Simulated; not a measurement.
Computed with DFT PBE, scalar-relativistic, plane waves, PAW, and for the lanthanide a 4f-in-core norm-conserving potential. All cells share a 660 eV cutoff and Γ-centred k meshes spaced about 0.3 Å⁻¹ or finer (0.25 for metals, 2π included). No spin polarisation.

All energies are static (0 K, no zero-point motion).

Two relaxed structures of PrInBr4:

A. Space group P4/mmm (No. 123), tetragonal, a = 5.140 Å, c = 7.919 Å. Pr is surrounded by 8 Br at 3.11 Å; around In lie 8 Br at 3.39 Å; Br is surrounded by 2 Pr at 3.11 Å, 2 In at 3.39 Å and 5 Br at 3.49–3.63 Å.

B. Space group Cmmm (No. 65), orthorhombic, a = 10.423 Å, b = 10.926 Å, c = 4.519 Å. Pr has 6 Br at 2.88–2.98 Å; In is surrounded by 4 Br at 3.24 Å and 2 Br at 3.51 Å; Br on a site of symmetry 2mm is surrounded by 1 Pr at 2.88 Å and 2 In at 3.24 Å; Br on a site of symmetry m2m has 2 Pr at 2.98 Å and 1 In at 3.51 Å.

Question: Which form is favoured at zero pressure, and by what margin per atom?

Answer: B is lower, by 24 meV/atom. A has space group P4/mmm (No. 123), 34.9 Å³/atom and a gap of 2.19 eV on its mesh; B has Pr and In ordered on rutile sites, space group Cmmm (No. 65), 42.9 Å³/atom and a gap of 2.41 eV. Counting Br atoms around In and Pr (those within 1.25 times the shortest such distance or 1.15 times the sum of covalent radii, 1.27 where that leaves under three; the shortest distance is added where it exceeds 1.18 times the sum of covalent radii), A has Pr 8, In 8 from 3.4 Å and B has Pr 6, In 6 from 3.2 Å. The lower one is the more open, so pressure narrows the difference. Both come from trial cells of a structure search.

Kohn–Sham gaps at this level usually fall short of measured ones. With atoms moved at random, B came back, yet its phonons dip to 7i cm⁻¹, so its stability is open. Other cells relaxed within their symmetry can be saddle points.

The lanthanide is trivalent by construction, without f bands, f moments or other valences.

Wall-clock times, where recorded: PBE cell relaxation (2 runs, 6 atoms), 1.7 to 2.8 min each on one thread; PBE phonon run, 13 min on 3 threads. They ran on Arm Neoverse V2. Launch command of the longest: `dft run input.yaml --threads 3 --pin off --max-ram 8448MiB --backend cpu --events-out ev --progress --plain --runs-dir out`. The times give a sense of scale, and aren't a controlled comparison. The hosts were shared with other jobs. The program was a development build.
